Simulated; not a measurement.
input.yaml

```yaml
crystal:
  lattice:
    - [-1.8309229573, 1.8309229573, 1.8309229573]
    - [1.8309229573, -1.8309229573, 1.8309229573]
    - [1.8309229573, 1.8309229573, -1.8309229573]
  atoms:
    - { symbol: Zr, position: [0.0, 0.0, 0.0] }
hamiltonian:
  xc: pbesol
  pseudopotentials:
    kind: paw
    paw:
      Zr: "pseudopotentials/Zr.paw"
basis:
  ecutwfc: 420
  fft_grid_basis: typed
kpoints:
  mp_grid: { grid: [14, 14, 14], shift: [0, 0, 0] }
magnetization:
  spin_polarized: false
scf:
  occupations: { method: fermi_dirac, width: 0.1 }
  lower_state_search: "off"
output:
  stress: true
```

and its output:

```
Warning: the record states the generating functional pbe (its physics header spells it `PBE`), which answers neither for hamiltonian.xc's functional nor for the pbesol family's — results may be inconsistent (PPs are generated against a specific XC)
Engine: dft, aarch64-unknown-linux-gnu
Pseudopotentials: kind: paw
Pseudopotential: Zr, paw, valence charge 12, recommended cutoff 420 eV (normal) 
Functional definition: PBEsol
  exchange = pbesol_x
  correlation = pbesol_c
Crystal: 1 atoms, lattice volume = 24.551 Å³
Basis set: ecut = 420 eV, 459 PW (Γ)
Bands: 10, of which v1, the nominal top of the filled ones, is band 6 counted from 1 (5 counted from 0)
Symmetry: 48 space group operations
Space group: Im-3m (ITA 229), of the structure as read, at distance tolerance 2.9e-5 Å
k-points: 104 of 2744
Non-local potential: Zr, projectors of the file, l = 0: 3, l = 1: 2, l = 2: 2, l = 3: 2
PAW form: soft (Blöchl's): semilocal exchange-correlation on the pseudo side does not see the compensation charge
PAW frozen core: Zr, regenerated for the run's functional, and the local potential with it (the file was generated under x = pbe(κ = 0.804, μ = 0.2195149727645171), c = pbe(β = 0.06672455060314922))
PAW one-centre angular grid: Zr, 590 points (default); XC on 64 Gauss nodes
Initial density: superposition of atomic densities (neutral atoms: chi_scale 0, normalization atom), corrected by the library's trained network
Initial wavefunctions: pseudopotential atomic-orbital guess
Functional: x = pbesol(κ = 0.804, μ = 0.12345679012345678), c = pbesol(β = 0.046)
SCF iter   1: F=—  HF=-4128.519224 eV  |F-HF|=—  |Δ(HF+E_count)|=         —  Δρ=2.81e-3  dr2=1.07e-3  ethr=1.77e-3  ⟨swp⟩=5.1  Hψ=5856  notcnv=0
SCF iter   2: F=—  HF=-4128.518720 eV  |F-HF|=—  |Δ(HF+E_count)|=   5.04e-4  Δρ=1.29e-3  dr2=1.93e-4  ethr=8.92e-6  ⟨swp⟩=1.9  Hψ=2197  notcnv=0
SCF iter   3: F=—  HF=-4128.518738 eV  |F-HF|=—  |Δ(HF+E_count)|=   1.74e-5  Δρ=1.62e-4  dr2=5.32e-6  ethr=1.61e-6  ⟨swp⟩=1.0  Hψ=1040  notcnv=0
SCF iter   4: F=—  HF=-4128.518737 eV  |F-HF|=—  |Δ(HF+E_count)|=   7.78e-7  Δρ=3.09e-5  dr2=1.19e-7  ethr=4.44e-8  ⟨swp⟩=2.2  Hψ=1374  notcnv=0
iter 5 did not close the SCF: its close was put off for the readings that it lacked (scf_convergence_deferred on its scf_iter line)
SCF iter   5: F=-4128.518737 eV  HF=-4128.518737 eV  |F-HF|=6.05e-9  |Δ(HF+E_count)|=   2.19e-8  Δρ=1.24e-5  dr2=2.05e-8  ethr=9.94e-10  ⟨swp⟩=2.0  Hψ=1376  notcnv=0
SCF iter   6: F=-4128.518737 eV  HF=-4128.518737 eV  |F-HF|=2.18e-10  |Δ(HF+E_count)|=   4.61e-9  Δρ=2.22e-6  dr2=6.03e-10  ethr=1.71e-10  ⟨swp⟩=2.0  Hψ=3378  notcnv=0
SCF 1 converged in 6 iterations: F = -4128.518737 eV  dr2 = 6.03e-10
SCF converged after 6 iterations
Free energy (F): -4128.518737 eV
Harris-Foulkes:  -4128.518737 eV  (|F-HF|=2.18e-10)
Internal energy: -4128.449750 eV  (E = F + TS)
E sigma→0 (E₀):  -4128.484243 eV
Entropy (-TS):   -0.068987 eV (-68.987 meV/atom)
Fermi energy:    12.753214 eV
--- Per-component energies (eV) ---
  E_band       = -107.964498
  E_kinetic    = 331.052153
  E_local      = -653.432999  (includes V_loc(G=0)·N_el)
  E_nonlocal   = 82.366448
  E_hartree    = 201.395995
  E_xc         = -159.409127
  E_vxc        = -188.960430  (∫ρ·V_xc dr)
  E_paw        = -2900.215731  (= ΣΔE_a)
  E_vpaw       = -81.781866  (= ΣTr[D̂ρ^β])
  E_aug_tail   = 0.000024  (compensation charges beyond the density's cutoff)
  E_ewald      = -1030.372232
  E_core_change = 0.165720  (= ΣΔE_core)
  E_smearing   = -0.068987  (= −TS)
  E_closure    = 0.000000  (closes the sum)
  Σ components = -4128.518737   (vs F -4128.518737, Δ=0.00e0)
--- Stress (GPa, compression-positive) ---
       -8.840239       0.000000      -0.000000
        0.000000      -8.840239      -0.000000
       -0.000000       0.000000      -8.840239
  P = ⅓ Tr σ = -8.8402 GPa (-88.402 kbar)
```

Time and hardware: the PBEsol equation of state behind this took 0.76 s (wall time) on 2 threads (processor not recorded). The program was a development build.
